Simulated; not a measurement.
# Na$_{2}$Ti$_{2}$Sb$_{2}$O, single run

input.yaml:

```yaml
crystal:
  lattice:
    - [-0.021927, 4.274233, 0.201214]
    - [4.273975, -0.021927, -0.004552]
    - [2.1351, 1.724996, -7.994599]
  atoms:
    - { symbol: Sb, position: [0.115607, 0.118612, 0.766707] }
    - { symbol: Sb, position: [0.856636, 0.877694, 0.235344] }
    - { symbol: Na, position: [0.333995, 0.327022, 0.350357] }
    - { symbol: Na, position: [0.679305, 0.704046, 0.632586] }
    - { symbol: Ti, position: [0.504607, 0.005883, 0.991349], spin: 0.3 }
    - { symbol: Ti, position: [0.998835, 0.503154, 0.016522], spin: 0.3 }
    - { symbol: O, position: [0.476782, 0.547798, 0.998174] }
kpoints:
  mp_grid: { grid: [4, 4, 3], shift: [0.0, 0.0, 0.0] }
magnetization:
  spin_polarized: true
scf:
  occupations: { method: fermi_dirac }
hamiltonian:
  pseudopotentials: { kind: paw }
  xc: pbe
basis:
  ecutwfc: 420
output:
  forces: true
  stress: true
  eigenvalues: true
```

The command:

```bash
dft run input.yaml --threads 1 --pin off --max-ram 2560MiB --backend cpu --events-out ev --progress --plain --runs-dir out
```

Origin of the cell: a strained cell with displaced atoms, so it need not be a known compound.

The smearing width isn't typed, so it takes its default of 0.1 eV.

Output (shortened):

```
SCF iter   1: F=—  HF=-21519.744456 eV  Δρ=5.73e-2  dr2=4.15e1  dr2_m=5.35e-2  M=0.125 μB ∫|m|=0.178 μB
SCF iter   2: F=—  HF=-21515.234405 eV  Δρ=2.47e-2  dr2=1.36e1  dr2_m=1.95e-2  M=0.197 μB ∫|m|=0.228 μB
SCF iter   3: F=—  HF=-21513.353057 eV  Δρ=1.08e-2  dr2=3.91e0  dr2_m=1.31e-3  M=0.281 μB ∫|m|=0.302 μB
SCF iter   4: F=—  HF=-21512.944389 eV  Δρ=7.43e-3  dr2=6.16e-1  dr2_m=2.37e-3  M=0.360 μB ∫|m|=0.384 μB
SCF iter   5: F=—  HF=-21513.007859 eV  Δρ=2.70e-3  dr2=6.81e-2  dr2_m=1.63e-3  M=0.462 μB ∫|m|=0.494 μB
SCF iter   6: F=—  HF=-21512.992769 eV  Δρ=1.98e-3  dr2=1.42e-2  dr2_m=1.96e-3  M=0.603 μB ∫|m|=0.642 μB
SCF iter   7: F=—  HF=-21512.995852 eV  Δρ=1.46e-3  dr2=2.60e-3  dr2_m=1.82e-3  M=0.727 μB ∫|m|=0.777 μB
SCF iter   8: F=—  HF=-21512.996823 eV  Δρ=1.18e-3  dr2=6.83e-4  dr2_m=1.26e-3  M=0.829 μB ∫|m|=0.891 μB
SCF iter   9: F=—  HF=-21512.997847 eV  Δρ=3.16e-4  dr2=1.88e-4  dr2_m=7.93e-5  M=0.995 μB ∫|m|=1.081 μB
SCF iter  10: F=—  HF=-21512.997921 eV  Δρ=1.88e-4  dr2=4.54e-5  dr2_m=3.29e-5  M=1.013 μB ∫|m|=1.102 μB
[… 6 lines left out …]
SCF iter  17: F=—  HF=-21512.988975 eV  Δρ=6.61e-4  dr2=2.77e-5  dr2_m=5.30e-4  M=-0.040 μB ∫|m|=0.396 μB
SCF iter  18: F=—  HF=-21512.989649 eV  Δρ=6.72e-4  dr2=6.29e-5  dr2_m=5.77e-4  M=-0.133 μB ∫|m|=0.365 μB
SCF iter  19: F=—  HF=-21512.998014 eV  Δρ=1.10e-5  dr2=7.37e-7  dr2_m=2.38e-8  M=1.037 μB ∫|m|=1.130 μB
SCF iter  20: F=—  HF=-21512.998014 eV  Δρ=1.13e-5  dr2=5.51e-7  dr2_m=2.52e-8  M=1.037 μB ∫|m|=1.130 μB
SCF iter  21: F=—  HF=-21512.998014 eV  Δρ=4.14e-6  dr2=1.74e-7  dr2_m=8.07e-9  M=1.037 μB ∫|m|=1.130 μB
SCF iter  22: F=—  HF=-21512.998014 eV  Δρ=4.04e-6  dr2=8.66e-8  dr2_m=2.69e-9  M=1.037 μB ∫|m|=1.130 μB
SCF iter  23: F=—  HF=-21512.998014 eV  Δρ=2.72e-6  dr2=4.02e-8  dr2_m=1.29e-9  M=1.037 μB ∫|m|=1.131 μB
SCF iter  24: F=—  HF=-21512.998014 eV  Δρ=1.61e-6  dr2=1.43e-8  dr2_m=5.53e-10  M=1.037 μB ∫|m|=1.131 μB
SCF iter  25: F=—  HF=-21512.998014 eV  Δρ=4.14e-6  dr2=9.42e-8  dr2_m=2.18e-9  M=1.037 μB ∫|m|=1.131 μB
SCF iter  26: F=-21512.998014 eV  HF=-21512.998014 eV  Δρ=1.80e-6  dr2=1.80e-8  dr2_m=4.12e-10  M=1.037 μB ∫|m|=1.131 μB
SCF 1 converged in 26 iterations: F = -21512.998014 eV  dr2 = 1.80e-8
SCF converged after 26 iterations
Magnetization: 1.0372 μB (39.5186 up, 38.4814 down)
Absolute magnetization: 1.1327 μB (∫|ρ↑−ρ↓|, with the PAW one-centre terms)
Spin contamination: 0.0250 ħ² per cell (⟨S²⟩ above its minimum at these occupations)
Per-site moments (μB) at R_I (Å): [(-0.006460, 1.103934), (-0.006644, 1.110785), (0.002191, 1.175431), (0.002200, 1.226822), (0.262950, 0.802706), (0.337696, 0.837265), (-0.008448, 0.802706)]
Free energy (F): -21512.998014 eV
Harris-Foulkes:  -21512.998014 eV  (|F-HF|=1.68e-8)
Internal energy: -21512.858916 eV  (E = F + TS)
E sigma→0 (E₀):  -21512.928465 eV
Entropy (-TS):   -0.139098 eV (-19.871 meV/atom)
Fermi energy:    8.902031 eV
--- Per-component energies (eV) ---
  E_band       = -1151.645079
  E_kinetic    = 1379.492599
  E_local      = -9178.159890  (includes V_loc(G=0)·N_el)
  E_nonlocal   = 1022.091286
  E_hartree    = 3855.309008
  E_xc         = -625.739303
  E_vxc        = -633.884335  (∫ρ·V_xc dr)
  E_paw        = -11933.538751  (= ΣΔE_a)
  E_vpaw       = -1451.804581  (= ΣTr[D̂ρ^β])
  E_aug_tail   = 0.002608  (compensation charges beyond the density's cutoff)
  E_ewald      = -6032.316474
  E_smearing   = -0.139098  (= −TS)
  Σ components = -21512.998014   (vs F -21512.998014, Δ=0.00e0)
--- Forces (eV/Å), atoms counted from 1 ---
  atom   1  Sb     0.414416    -1.043378     0.819220
  atom   2  Sb     0.571712     1.014299    -1.159704
  atom   3  Na    -0.041747    -0.094568    -0.180116
  atom   4  Na    -0.128706    -0.049679    -0.096950
  atom   5  Ti     0.385499    -0.037311    -0.156691
  atom   6  Ti     0.020346    -0.260941     1.024761
  atom   7  O     -1.221511     0.471593    -0.250495
  max |Σ_I F_I| component: 2.40e-5 eV/Å
--- Stress (GPa, compression-positive) ---
       -0.402065       0.449771      -0.439410
        0.449772       0.420647      -5.200397
       -0.439410      -5.200398       4.006077
  P = ⅓ Tr σ = 1.3416 GPa (13.416 kbar)
```

Caveats: no spin-orbit coupling, though heavy elements are present; one start, so the magnetic state may not be the lowest; the k mesh is coarse if the cell is a metal.

Time: 87 s of wall time on 1 CPU thread(s) of a shared host, from the program's own first density.
